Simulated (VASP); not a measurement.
# Pd: surface energy

Pd, slab, 8 atoms in the cell. PBE; PAW potentials Pd (PBE set).

Crystal: Pd, Fm-3m; Vacuum (Å): 12; k-point spacing in the plane (1/Å): 0.25; Face: (1 1 1); Atomic planes: 8; Free planes on each face: all; Starting cell: bulk cell relaxed first with the same functional.

## Input

INCAR.step1:
```
ALGO = Normal
EDIFF = 1E-6
ENCUT = 380
GGA = PE
ISMEAR = 1
KPAR = 4
LASPH = True
LCHARG = False
LREAL = False
LWAVE = False
NELM = 120
PREC = Accurate
SIGMA = 0.1
```

INCAR.step3, as INCAR.step1 but for:
```
+ AMIN = 0.01
+ DIPOL = 0.5 0.5 0.5
+ EDIFFG = -0.005
+ IBRION = 2
+ IDIPOL = 3
+ ISIF = 2
+ LDIPOL = True
+ LVACPOTAV = True
+ LVHAR = True
+ NSW = 80
```

KPOINTS.step1:
```
Automatic mesh
0
Gamma
  11 11 24
  0 0 0
```

KPOINTS.step2:
```
Automatic mesh
0
Gamma
  11 11 1
  0 0 0
```

POSCAR.step1:
```
Pd
1.0
    2.7815292896      0.0000000000      0.0000000000
   -1.3907646448      2.4088750261      0.0000000000
    1.3907646448      0.8029583420      2.2711091547
Pd
1
Direct
    0.0000000000      0.0000000000      0.0000000000
```

POSCAR.step2:
```
Pd
1.0
    2.7815292896      0.0000000000      0.0000000000
   -1.3907646448      2.4088750261      0.0000000000
    0.0000000000      0.0000000000     27.8977640806
Pd
8
Direct
    0.3333333333      0.1666666667      0.2150709993
    0.0000000000      0.5000000000      0.2964792852
    0.6666666667      0.8333333333      0.3778875711
    0.3333333333      0.1666666667      0.4592958571
    0.0000000000      0.5000000000      0.5407041429
    0.6666666667      0.8333333333      0.6221124289
    0.3333333333      0.1666666667      0.7035207148
    0.0000000000      0.5000000000      0.7849290007
```

Commands (each step's output is kept before the next begins):
```
cat potpaw_PBE.64/Pd/POTCAR > POTCAR
cp INCAR.step1 INCAR
cp KPOINTS.step1 KPOINTS
cp POSCAR.step1 POSCAR
mpirun -np 4 vasp_std > vasp.out
rm WAVECAR CHG
cp KPOINTS.step2 KPOINTS
cp POSCAR.step2 POSCAR
mpirun -np 4 vasp_std > vasp.out
rm WAVECAR CHG
cp INCAR.step3 INCAR
mpirun -np 4 vasp_std > vasp.out
```

## Result

- Surface energy (J/m²): 1.33
- Surface energy, atoms not relaxed (J/m²): 1.34
- Work function, upper and lower face (eV): 5.24, 5.24

Work function: 5.24 eV on both faces.

Spacings from the top against the bulk: +1.1 %, +0.1 %, +0.5 %.

VASP 6.6.1 took 392 s on 4 cores (Intel Xeon Platinum 8259CL @ 2.50GHz (Skylake/Cascade Lake)), a shared host.
